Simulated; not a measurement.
input.yaml

```yaml
crystal:
  lattice:
    - [-1.9009354414, 1.9009354414, 1.9009354414]
    - [1.9009354414, -1.9009354414, 1.9009354414]
    - [1.9009354414, 1.9009354414, -1.9009354414]
  atoms:
    - { symbol: Bi, position: [0.0, 0.0, 0.0] }
hamiltonian:
  xc: r2scan
  pseudopotentials:
    kind: paw
    paw:
      Bi: "pseudopotentials/Bi.paw"
basis:
  ecutwfc: 500
  fft_grid_basis: typed
kpoints:
  mp_grid: { grid: [13, 13, 13], shift: [0, 0, 0] }
magnetization:
  spin_polarized: false
scf:
  occupations: { method: fermi_dirac, width: 0.1 }
  lower_state_search: "off"
output:
  stress: true
```

Output

```
Engine: dft, x86_64-unknown-linux-gnu
Pseudopotentials: kind: paw
Pseudopotential: Bi, paw, valence charge 15, recommended cutoff 500 eV (meta_gga) 
Functional definition: r2SCAN
  parameter k0 = 0.174
  parameter k1 = 0.065
  parameter a1 = 4.9479
  exchange = r2scan_x(k0 = k0, k1 = k1, a1 = a1)
  correlation = r2scan_c
Crystal: 1 atoms, lattice volume = 27.477 Å³
Basis set: ecut = 500 eV, 683 PW (Γ), exchange–correlation on 100×100×100 points (64 copies of the dense FFT grid, shifted against one another)
Bands: 12, of which v1, the nominal top of the filled ones, is band 8 counted from 1 (7 counted from 0)
Symmetry: 48 space group operations
Space group: Im-3m (ITA 229), of the structure as read, at distance tolerance 3.0e-5 Å
k-points: 84 of 2197
Non-local potential: Bi, projectors of the file, l = 0: 2, l = 1: 2, l = 2: 2, l = 3: 2
PAW form: soft (Blöchl's): semilocal exchange-correlation on the pseudo side does not see the compensation charge
PAW frozen core: Bi, regenerated for the run's functional (the file was generated under x = pbe(κ = 0.804, μ = 0.2195149727645171), c = pbe(β = 0.06672455060314922))
PAW one-centre angular grid: Bi, 590 points (default); XC on 160 Gauss nodes
Initial density: superposition of atomic densities (neutral atoms: chi_scale 0, normalization atom), corrected by the library's trained network
Initial wavefunctions: pseudopotential atomic-orbital guess
Functional: x = r2scan, c = r2scan; τ floored in thin density (d = 2e-4 eV/Å³)
SCF iter   1: F=-12410.737263 eV  HF=-12410.725214 eV  |F-HF|=1.20e-2  |Δ(HF+E_count)|=         —  Δρ=3.55e-3  dr2=2.34e-3  dr2_τ=2.57e-4  ethr=1.77e-3  ⟨swp⟩=5.5  Hψ=6688  notcnv=0
SCF iter   2: F=-12410.739769 eV  HF=-12410.738842 eV  |F-HF|=9.27e-4  |Δ(HF+E_count)|=   1.36e-2  Δρ=2.03e-3  dr2=1.00e-3  dr2_τ=3.66e-5  ethr=1.56e-5  ⟨swp⟩=2.3  Hψ=2989  notcnv=0  defer=13
SCF iter   3: F=-12410.740209 eV  HF=-12410.740040 eV  |F-HF|=1.69e-4  |Δ(HF+E_count)|=   1.20e-3  Δρ=7.25e-4  dr2=1.51e-4  dr2_τ=3.46e-6  ethr=6.68e-6  ⟨swp⟩=2.7  Hψ=1883  notcnv=0  defer=13
SCF iter   4: F=-12410.740257 eV  HF=-12410.740241 eV  |F-HF|=1.60e-5  |Δ(HF+E_count)|=   2.01e-4  Δρ=2.24e-4  dr2=1.26e-5  dr2_τ=3.04e-7  ethr=1.01e-6  ⟨swp⟩=2.4  Hψ=1709  notcnv=0  defer=13
SCF iter   5: F=-12410.740265 eV  HF=-12410.740262 eV  |F-HF|=2.07e-6  |Δ(HF+E_count)|=   2.12e-5  Δρ=8.91e-5  dr2=1.75e-6  dr2_τ=3.78e-8  ethr=8.42e-8  ⟨swp⟩=2.0  Hψ=1201  notcnv=0  defer=13
SCF iter   6: F=-12410.740265 eV  HF=-12410.740265 eV  |F-HF|=4.38e-8  |Δ(HF+E_count)|=   2.56e-6  Δρ=1.15e-5  dr2=3.83e-8  dr2_τ=5.28e-10  ethr=6.67e-10  ⟨swp⟩=4.0  Hψ=4140  notcnv=0
SCF 1 converged in 6 iterations: F = -12410.740265 eV  dr2 = 3.83e-8
SCF converged after 6 iterations
Free energy (F): -12410.740265 eV
Harris-Foulkes:  -12410.740265 eV  (|F-HF|=4.38e-8)
Internal energy: -12410.718270 eV  (E = F + TS)
E sigma→0 (E₀):  -12410.729268 eV
Entropy (-TS):   -0.021995 eV (-21.995 meV/atom)
Fermi energy:    13.803001 eV
--- Per-component energies (eV) ---
  E_band       = -62.593265
  E_kinetic    = 303.237723
  E_local      = -1305.576937  (includes V_loc(G=0)·N_el)
  E_nonlocal   = 561.302760
  E_hartree    = 410.481701
  E_xc         = -141.761265
  E_vxc        = -157.819121  (∫ρ·V_xc dr)
  E_paw        = -10688.616457  (= ΣΔE_a)
  E_vpaw       = -295.576554  (= ΣTr[D̂ρ^β])
  E_aug_tail   = -0.000307  (compensation charges beyond the density's cutoff)
  E_vtau       = 10.879780  (kinetic-family band-sum trace: ∫τ·v_τ [+ j·A + Jᵃ·Aᵃ] dr)
  E_ewald      = -1550.661036
  E_core_change = 0.875547  (= ΣΔE_core)
  E_smearing   = -0.021995  (= −TS)
  E_closure    = -0.000000  (closes the sum)
  Σ components = -12410.740265   (vs F -12410.740265, Δ=0.00e0)
--- Stress (GPa, compression-positive) ---
        9.422218      -0.000000      -0.000000
        0.000000       9.422218      -0.000000
        0.000000      -0.000000       9.422218
  P = ⅓ Tr σ = 9.4222 GPa (94.222 kbar)
```

Launched by

```sh
dft run input.yaml --threads 1 --pin off --max-ram 3584MiB --backend cpu --events-out ev --progress --plain --runs-dir out
```

On 1 thread of Intel(R) Xeon(R) Platinum 8259CL CPU @ 2.50GHz (Skylake/Cascade Lake) (shared host) this took about 6.1 s of wall time and 5.4 s of CPU time.
